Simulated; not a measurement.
Method: DFT PBE, scalar-relativistic, plane waves, PAW. All cells share a 420 eV cutoff and Γ-centred k meshes spaced about 0.3 Å⁻¹ or finer (0.25 for metals, 2π included). No spin polarisation.

These are static total energies at zero pressure.

Compare these two cells of TiNbTe₃, each relaxed at this level.

A.

```xyz
10
Lattice="6.6705 0.0000 0.0000 -3.3353 5.7768 0.0000 0.0000 0.0000 6.5749" Properties=species:S:1:pos:R:3 pbc="T T T"
Ti    0.0000    0.0000    3.2875
Ti    0.0000    0.0000    0.0000
Nb    3.3353    1.9256    0.0000
Nb    0.0000    3.8512    0.0000
Te   -2.2040    3.8175    4.8319
Te    4.4080    0.0000    4.8319
Te    2.2040    3.8175    1.7430
Te    2.2625    0.0000    1.7430
Te    1.1312    1.9594    4.8319
Te   -1.1312    1.9594    1.7430
```

B.

```xyz
10
Lattice="7.2030 0.0000 0.0000 0.0000 3.6911 0.0000 -2.5764 0.0000 9.3842" Properties=species:S:1:pos:R:3 pbc="T T T"
Ti    0.8305    0.9228    4.6835
Ti    3.7961    2.7684    4.7007
Nb    0.4540    0.9228    1.2417
Nb    4.1726    2.7684    8.1425
Te    5.1773    0.9228    0.1251
Te    2.8675    0.9228    2.8866
Te   -0.7353    2.7684    3.1808
Te   -0.5507    2.7684    9.2591
Te    1.7590    2.7684    6.4976
Te    5.3619    0.9228    6.2035
```

Task: Which form is favoured at zero pressure, and by what margin per atom?

Result: B is lower, by 57 meV/atom. A has space group P-31m (No. 162), 25.3 Å³/atom and no gap on its mesh; B has space group P2_1/m (No. 11), 24.9 Å³/atom and no gap. In A, Ti on its first site is surrounded by 6 Te at 2.74 Å and 2 Ti at 3.29 Å; around Nb lie 6 Te at 2.81 Å; Te is surrounded by 2 Ti at 2.74–2.86 Å and 2 Nb at 2.81 Å; 1 more site not described. In B, Ti is surrounded by 5 Te at 2.72–2.85 Å, 1 Te at 3.07 Å and 1 Nb at 3.46 Å; around Nb lie 6 Te at 2.72–2.93 Å, 2 Nb at 3.22 Å and 1 Ti at 3.46 Å; Te on its first site has 3 Nb at 2.72–2.78 Å; 2 more sites not described. Both come from trial cells of a structure search.

Spin–orbit coupling, which can matter for Te, is left out. Trial moments fell under 0.15 μB along the way in P-31m and P2_1/m; another start might hold them. With atoms moved at random, B came back. A had no clear such test and can be a saddle point.

Wall time of the runs, where recorded: PBE single point (2 runs, 10 atoms), 78 s to 2.5 min each on one thread; PBE cell relaxation (2 runs, 10 atoms), 3.2 to 7.1 min each on one thread; PBE phonon run, 31 min on 3 threads. They ran on Intel Xeon Platinum 8488C (Sapphire Rapids). Launch command of the longest: `dft run input.yaml --threads 3 --pin off --max-ram 7680MiB --backend cpu --events-out ev --progress --plain --runs-dir out`. This isn't a like-for-like benchmark. The hosts were shared, and the program was a development build.
